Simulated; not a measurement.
An input:

```yaml
crystal:
  lattice:
    - [0.0, 2.8465885336, 2.8465885336]
    - [2.8465885336, 0.0, 2.8465885336]
    - [2.8465885336, 2.8465885336, 0.0]
  atoms:
    - { symbol: Rh, position: [0.125, 0.125, 0.125] }
    - { symbol: Rh, position: [0.875, 0.875, 0.875] }
hamiltonian:
  xc: revpbe
  pseudopotentials:
    kind: paw
    paw:
      Rh: "pseudopotentials/Rh.paw"
basis:
  ecutwfc: 420
  fft_grid_basis: typed
kpoints:
  mp_grid: { grid: [11, 11, 11], shift: [0, 0, 0] }
magnetization:
  spin_polarized: false
scf:
  occupations: { method: fermi_dirac, width: 0.1 }
  lower_state_search: "off"
output:
  stress: true
  write_density: true
  write_potential: true
  elf: true
  volumetric_format: npy
```

Output

```
Engine: dft, aarch64-unknown-linux-gnu
Pseudopotentials: kind: paw
Pseudopotential: Rh, paw, valence charge 17, recommended cutoff 420 eV (normal) 
Functional definition: revPBE
  parameter kappa = 1.245
  parameter beta = 0.06672455060314922
  exchange = pbe_x(kappa = kappa, mu = beta*pi^2/3)
  correlation = pbe_c(beta = beta)
Crystal: 2 atoms, lattice volume = 46.132 Å³
Basis set: ecut = 420 eV, 893 PW (Γ)
Bands: 21, of which v1, the nominal top of the filled ones, is band 17 counted from 1 (16 counted from 0)
Symmetry: 48 space group operations
Space group: Fd-3m (ITA 227), of the structure as read, at distance tolerance 3.6e-5 Å
k-points: 56 of 1331
Non-local potential: Rh, projectors of the file, l = 0: 3, l = 1: 2, l = 2: 2, l = 3: 1
PAW form: soft (Blöchl's): semilocal exchange-correlation on the pseudo side does not see the compensation charge
PAW frozen core: Rh, regenerated for the run's functional, and the local potential with it (the file was generated under x = pbe(κ = 0.804, μ = 0.2195149727645171), c = pbe(β = 0.06672455060314922))
PAW one-centre angular grid: Rh, 590 points (default); XC on 64 Gauss nodes
Initial density: superposition of atomic densities (neutral atoms: chi_scale 0, normalization atom), corrected by the library's trained network
Initial wavefunctions: pseudopotential atomic-orbital guess
Functional: x = revpbe(κ = 1.245, μ = 0.2195149727645171), c = pbe(β = 0.06672455060314922)
SCF iter   1: F=—  HF=-12814.298902 eV  |F-HF|=—  |Δ(HF+E_count)|=         —  Δρ=1.03e-2  dr2=4.91e-2  ethr=1.77e-3  ⟨swp⟩=6.2  Hψ=5058  notcnv=0
SCF iter   2: F=—  HF=-12814.293925 eV  |F-HF|=—  |Δ(HF+E_count)|=   4.98e-3  Δρ=6.68e-3  dr2=1.47e-2  ethr=1.44e-4  ⟨swp⟩=2.1  Hψ=2377  notcnv=0
SCF iter   3: F=—  HF=-12814.291687 eV  |F-HF|=—  |Δ(HF+E_count)|=   2.24e-3  Δρ=1.13e-3  dr2=7.66e-4  ethr=4.32e-5  ⟨swp⟩=2.6  Hψ=2144  notcnv=0
SCF iter   4: F=—  HF=-12814.291660 eV  |F-HF|=—  |Δ(HF+E_count)|=   2.64e-5  Δρ=2.54e-4  dr2=4.20e-5  ethr=2.25e-6  ⟨swp⟩=2.2  Hψ=1614  notcnv=0
SCF iter   5: F=—  HF=-12814.291667 eV  |F-HF|=—  |Δ(HF+E_count)|=   7.03e-6  Δρ=2.12e-5  dr2=2.80e-7  ethr=1.24e-7  ⟨swp⟩=2.0  Hψ=1692  notcnv=0
SCF iter   6: F=-12814.291667 eV  HF=-12814.291667 eV  |F-HF|=1.59e-8  |Δ(HF+E_count)|=   2.01e-7  Δρ=3.75e-6  dr2=5.86e-9  ethr=2.94e-10  ⟨swp⟩=8.8  Hψ=8060  notcnv=0
SCF 1 converged in 6 iterations: F = -12814.291667 eV  dr2 = 5.86e-9
SCF converged after 6 iterations
Free energy (F): -12814.291667 eV
Harris-Foulkes:  -12814.291667 eV  (|F-HF|=1.59e-8)
Internal energy: -12814.160226 eV  (E = F + TS)
E sigma→0 (E₀):  -12814.225947 eV
Entropy (-TS):   -0.131441 eV (-65.720 meV/atom)
Fermi energy:    11.552743 eV
--- Per-component energies (eV) ---
  E_band       = -526.660776
  E_kinetic    = 1140.143658
  E_local      = -4923.138781  (includes V_loc(G=0)·N_el)
  E_nonlocal   = 712.866902
  E_hartree    = 1818.694195
  E_xc         = -439.152953
  E_vxc        = -549.973874  (∫ρ·V_xc dr)
  E_paw        = -7185.879293  (= ΣΔE_a)
  E_vpaw       = -543.946147  (= ΣTr[D̂ρ^β])
  E_aug_tail   = 0.001813  (compensation charges beyond the density's cutoff)
  E_ewald      = -3937.546042
  E_core_change = -0.149725  (= ΣΔE_core)
  E_smearing   = -0.131441  (= −TS)
  E_closure    = -0.000000  (closes the sum)
  Σ components = -12814.291667   (vs F -12814.291667, Δ=0.00e0)
--- Stress (GPa, compression-positive) ---
       -7.445554      -0.000000      -0.000000
       -0.000000      -7.445554       0.000000
       -0.000000      -0.000000      -7.445554
  P = ⅓ Tr σ = -7.4456 GPa (-74.456 kbar)
--- Band table (eV; the first three rows and the last of 56) ---
  k-point 0: bands = ["-67.1496", "-66.9345", "-35.1686", "-35.1686", "-35.1686", "-34.7097", "-34.7097", "-34.7097", "6.5035", "7.8834", "7.8834", "8.1167", "8.1167", "8.1167", "10.3153", "10.3153", "10.3153", "11.8227", "11.8227", "23.6311", "23.6311"]
  k-point 1: bands = ["-67.1464", "-66.9378", "-35.1726", "-35.1726", "-35.1671", "-34.7116", "-34.7057", "-34.7057", "6.6316", "7.7979", "7.7979", "8.1183", "8.2401", "8.2401", "10.2510", "10.2997", "10.2997", "11.8229", "11.8229", "21.4596", "22.9065"]
  k-point 2: bands = ["-67.1372", "-66.9472", "-35.1829", "-35.1829", "-35.1629", "-34.7167", "-34.6952", "-34.6952", "6.9874", "7.7170", "7.7170", "8.1368", "8.4033", "8.4033", "10.1008", "10.2897", "10.2897", "11.8129", "11.8129", "19.1503", "22.0370"]
  k-point 55: bands = ["-67.0525", "-67.0325", "-35.2653", "-35.2550", "-34.9720", "-34.9097", "-34.6228", "-34.6133", "7.3217", "7.4053", "8.3858", "8.6012", "9.0768", "9.3996", "9.5607", "9.8080", "12.0425", "12.0950", "13.6160", "14.1073", "14.7186"]
```

Launched by

```sh
dft run input.yaml --threads 2 --pin off --max-ram 5120MiB --backend cpu --events-out ev --progress --plain --runs-dir out
```

On 2 threads of Arm Neoverse V2 (shared host) this took about 1.5 s of wall time and 2.8 s of CPU time.
